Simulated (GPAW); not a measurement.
# HoTe: single point from a typed occupation with PBE+U

Crystal: HoTe.

```
CELL_PARAMETERS angstrom
0.00000 3.03600 3.03600
3.03600 0.00000 3.03600
3.03600 3.03600 0.00000
ATOMIC_POSITIONS crystal
Ho 0.50000 0.50000 0.50000
Te 0.00000 0.00000 0.00000
```

The cell comes from a database or a generator and needn't be the stable form of this composition.

```
Program                        : GPAW 26.7.0
Task                           : single point from a typed occupation
Functional                     : PBE
Potentials or basis            : GPAW PAW data sets (gpaw-data 1.2.1)
Cutoff                         : 600 eV
Basis                          : pw
k mesh                         : 5 × 5 × 5
Occupations                    : gaussian, width 0.05 eV
Spin                           : collinear spin, ferromagnetic start
Starting moments               : [4.0, 0.0] μB
Hubbard terms                  : Ho f U = 4 eV
Maxiter                        : 120
start of the occupation matrix : spherical
cycles with the matrix held    : 16
Convergence                    : density=0.0001 energy=1e-05
Symmetry                       : point_group=False
```

```
Pressure               : 7.9 GPa
Band gap on the k mesh : none (metal or under the smearing width)
Net moment             : 3.30 μB per cell
Site moments           : Ho +3.27; Te -0.01 μB
```

Stress tensor (GPa, compression positive):
```
7.96 0.00 0.00
0.00 7.85 0.00
0.00 0.00 7.96
```

Levels at points of the mesh, in eV from the Fermi level:
Spin up:
```csv
k point,band 13,band 14,band 15,band 16,band 17,band 18
"(0.00, 0.00, 0.00)",-1.24,-1.24,-1.24,0.68,0.81,0.81
```
Spin down:
```csv
k point,band 10,band 11,band 12,band 13,band 14,band 15
"(0.00, 0.00, 0.00)",-0.30,-0.05,0.02,1.01,1.01,1.05
```

Eigenvalues of the final occupation matrices:
| site | spin | trace | eigenvalues |
| --- | --- | --- | --- |
| atom 1  | 1 | 7.05 | 1.00 1.00 1.00 1.01 1.01 1.01 1.01 |
| atom 1  | 2 | 3.71 | 0.00 0.00 0.00 0.76 0.98 0.99 0.99 |

Run time: 25 min on 1 thread of Intel(R) Xeon(R) Platinum 8375C CPU @ 2.90GHz (Ice Lake), on a shared host, peak memory 0.32 GiB.

Caveat: the cutoff is short for stress and forces, so pressures can be off by a GPa or more; one-centre terms of the f shell are cut off; the occupation matrix was held by a function in the script for the first cycles and then freed; the end state hangs on it; the magnetic or orbital state may not be the lowest; spin-orbit coupling is left out, which moves the levels of the heavy elements. The state reached can hang on the start; a lower one may exist.
